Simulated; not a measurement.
Method: DFT PBE, scalar-relativistic, plane waves, PAW. All cells share a 420 eV cutoff and Γ-centred k meshes spaced about 0.3 Å⁻¹ or finer (0.25 for metals, 2π included). No spin polarisation in the final relaxations.

All energies are static (0 K, no zero-point motion). All come from trial cells, and lower structures may exist.

Question: These unrelaxed guesses for Zr2Cl are each relaxed within their symmetry. Order them by the energy at which they end, lowest first.
A.

```
Zr Cl
1.0
     1.64000    0.94685   13.90000
    -1.64000    0.94685   13.90000
     0.00000   -1.89371   13.90000
Zr Cl
4 2
Cartesian
  0.0000 0.0000 3.7989
  0.0000 0.0000 15.1705
  0.0000 0.0000 37.9011
  0.0000 0.0000 26.5295
  0.0000 0.0000 33.3058
  0.0000 0.0000 8.3942
```

B.

```
Zr Cl
1.0
     3.30000    0.00000    0.00000
    -1.65000    2.85788    0.00000
     0.00000    0.00000   12.66000
Zr Cl
4 2
Cartesian
  0.0000 1.9053 5.0007
  0.0000 1.9053 1.3293
  1.6500 0.9526 11.3307
  1.6500 0.9526 7.6593
  0.0000 0.0000 3.1650
  0.0000 0.0000 9.4950
```

Answer: A (ends in R-3m, 0 meV/atom), B (ends in P6_3/mmc, 258 meV/atom).

Weakly bound directions are ill-defined at this level, which has no dispersion term (R-3m), and this can change margins and order among such cells. Cells relaxed within their symmetry can be saddle points. Some types were kept out of the candidates beforehand, so the set may lack a known form.

Cost: 4 of the runs behind this (PBE cell relaxation; inputs of 6 atoms) took 57 s to 16 min of wall time each, on one thread of Intel Xeon at 2.5 GHz (Skylake/Cascade Lake). Launch command: `dft run input.yaml --threads 1 --pin off --max-ram 2560MiB --backend cpu --events-out ev --progress --plain --runs-dir out`. The hosts were shared with other jobs. The program was a development build.
